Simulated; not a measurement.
All numbers below come from an electronic-structure code, DFT PBE, scalar-relativistic, plane waves, PAW. Cutoff 420 eV, Γ-centred meshes of about 0.25 Å⁻¹ or finer for metals and 0.3 Å⁻¹ for insulators (2π included), Gaussian smearing. These runs have no spin polarisation.

These are static total energies at zero pressure.

Compare these two cells of TiAsS3, each relaxed at this level.

A.

```yaml
crystal:
  lattice:
    - [3.57184, -5.23901, 0.00000]
    - [3.57184, 5.23901, 0.00000]
    - [-2.79081, 0.00000, 6.55538]
  atoms:
    - { symbol: Ti, position: [0.34758, 0.65242, 0.00000] }
    - { symbol: Ti, position: [0.65242, 0.34758, 0.00000] }
    - { symbol: As, position: [0.08553, 0.08553, 0.19197] }
    - { symbol: As, position: [0.91447, 0.91447, 0.80803] }
    - { symbol: S, position: [0.44901, 0.09227, 0.19317] }
    - { symbol: S, position: [0.09227, 0.44901, 0.19317] }
    - { symbol: S, position: [0.67078, 0.67078, 0.23745] }
    - { symbol: S, position: [0.55099, 0.90773, 0.80683] }
    - { symbol: S, position: [0.90773, 0.55099, 0.80683] }
    - { symbol: S, position: [0.32922, 0.32922, 0.76255] }
```

B.

```yaml
crystal:
  lattice:
    - [3.20062, 1.84788, 6.50691]
    - [-3.20062, 1.84788, 6.50691]
    - [0.00000, -3.69576, 6.50691]
  atoms:
    - { symbol: Ti, position: [0.65513, 0.65513, 0.65513] }
    - { symbol: Ti, position: [0.34487, 0.34487, 0.34487] }
    - { symbol: As, position: [0.93401, 0.93401, 0.93401] }
    - { symbol: As, position: [0.06599, 0.06599, 0.06599] }
    - { symbol: S, position: [0.53934, 0.93386, 0.30483] }
    - { symbol: S, position: [0.93386, 0.30483, 0.53934] }
    - { symbol: S, position: [0.30483, 0.53934, 0.93386] }
    - { symbol: S, position: [0.69517, 0.46066, 0.06614] }
    - { symbol: S, position: [0.06614, 0.69517, 0.46066] }
    - { symbol: S, position: [0.46066, 0.06614, 0.69517] }
```

Task: Which is lower in energy, and by how much?

Result: A is lower, by 49 meV/atom. A has space group C2/m (No. 12), 24.5 Å³/atom and a gap of 0.61 eV on its mesh; B has space group R-3 (No. 148), 23.1 Å³/atom and a gap of 0.34 eV. Counting S atoms around As and Ti (those within 1.25 times the shortest such distance or 1.15 times the sum of covalent radii; a plus sign parts nearer from farther groups), A has Ti 2+4, As 2 and B has Ti 6, As 3. A and B both hold As–As pairs. In A, Ti is surrounded by 2 S at 2.30 Å and 4 S at 2.53–2.59 Å; As has 2 S at 2.29 Å and 1 As at 2.52 Å; S on a site of symmetry 1 is surrounded by 1 As at 2.29 Å and 2 Ti at 2.53–2.59 Å; 1 more site not described. In B, around Ti lie 3 S at 2.37 Å and 3 S at 2.57 Å; As is surrounded by 3 S at 2.46 Å and 1 As at 2.58 Å; S has 1 Ti at 2.37 Å, 1 As at 2.46 Å and 1 Ti at 2.57 Å. Both come from trial cells of a structure search.

No dispersion correction is applied, so the spacing and binding between layers, chains or molecules are poorly described (C2/m, R-3), and this can change margins and order among such cells. Kohn–Sham gaps at this level usually fall short of measured ones. Trial moments fell under 0.15 μB along the way in C2/m and R-3; another start might hold them. Small gaps are read on the mesh alone, and bands can cross between its points. With atoms moved at random, A came back. B had no clear such test and can be a saddle point.

Wall times, where recorded: PBE cell relaxation (4 runs, 10 atoms), 47 s to 8.4 min each on 1 to 4 threads; PBE phonon run, 17 min on 3 threads. They ran on AMD EPYC 7R43 (Zen 3). Launch command of the longest: `dft run input.yaml --threads 3 --pin off --max-ram 7680MiB --backend cpu --events-out ev --progress --plain --runs-dir out`. Each time covers all that its run computed. The hosts were shared, and the program was a development build.
